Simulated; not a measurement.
## BIr: the effect of functional

Crystal: BIr.

```
CELL_PARAMETERS angstrom
2.73593 0.00000 0.00000
0.00000 2.73593 0.00000
0.00000 0.00000 2.73593
ATOMIC_POSITIONS crystal
B 0.50000 0.50000 0.50000
Ir 0.00000 0.00000 0.00000
```

The cell was built by a generator and needn't be a form met in nature.

Alike in all runs:

- Program: an electronic-structure code
- Potentials or basis: built-in PAW
- k mesh: 6 × 6 × 6
- Occupations: fermi-dirac, width 0.05 eV
- Spin: no spin polarisation

| functional | cutoff | pressure (GPa) |
| --- | --- | --- |
| LDA | 420 eV (not typed: the program's choice for these potentials) | ? |
| PBEsol | 420 eV (not typed: the program's choice for these potentials) | -9.0 |
| r2SCAN | 500 eV (not typed: the program's choice for these potentials) | -5.7 |
| HSE06 | 420 eV (not typed: the program's choice for these potentials) | -9.8 |
| PBE0 | 420 eV (not typed: the program's choice for these potentials) | -9.9 |
| r2SCAN0 | 500 eV (not typed: the program's choice for these potentials) | -13.3 |

What does the run with functional LDA give?

Pressure -14.5 GPa.

Caveats: all runs use coarse meshes; the PAW data sets come from PBE, with cores solved anew for the run's functional, which leaves a small shift of forces and pressure; the thresholds are loose for stress (some runs).

Wall time of the runs with 2 atoms in the input: PBEsol band structure, 0.51 s; LDA band structure, 0.55 s; r2SCAN band structure, 0.82 s; PBE0 single point, 7.9 s; r2SCAN0 single point, 9.9 s; HSE06 band structure, 32 s. They ran on 2 threads of Intel Xeon 6975P-C (Granite Rapids). The times give a sense of scale, and aren't a controlled comparison. The hosts were shared, so the times are rough. The program was a development build.
